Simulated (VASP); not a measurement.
Here is a VASP 6.6.1 calculation.

File INCAR:

```
PREC = Accurate ; ENCUT = 520
EDIFF = 1E-6 ; ISMEAR = 1
SIGMA = 0.2 ; LREAL = False
LASPH = True ; NELM = 60
ALGO = Fast ; ISIF = 2
LWAVE = False ; LCHARG = True
GGA = PE ; LELF = True
LVHAR = True ; NBANDS = 21
```

KPOINTS

```
Automatic mesh
0
Gamma
  6 6 6
```

Contents of POSCAR:

```
ZnSiP2
1.0
    1.8924948542      1.0926324135      6.1647375318
   -1.8924948542      1.0926324135      6.1647375318
    0.0000000000     -2.1852648271      6.1647375318
Zn Si P
1 1 2
Direct
    1.0067285240      0.0067285240      0.0067285240
    0.4923951392      0.4923951392      0.4923951392
    0.3753199844      0.3753199844      0.3753199844
    0.8755563525      0.8755563525      0.8755563525
```

Potentials or basis: VASP PAW PBE potentials, release 64 (Zn, Si, P).

The run is started by

```sh
$ cat potpaw_PBE.64/Zn/POTCAR potpaw_PBE.64/Si/POTCAR potpaw_PBE.64/P/POTCAR > POTCAR
$ mpirun -np 1 vasp_std > vasp.out
```

Problem. Estimate the largest force.

Solution. 0.149 eV/Å.

Problem. Predict the band gap on the k mesh.

Solution. None (metal or under the smearing width).

Stress tensor (GPa, compression positive):
```
1.92 0.00 0.00
0.00 1.92 0.00
0.00 0.00 2.08
```

The PBE single point behind this (4 atoms in its input) took 2.9 min (wall time) on one MPI rank of Intel Xeon Platinum 8488C (Sapphire Rapids). The host was shared with other jobs.
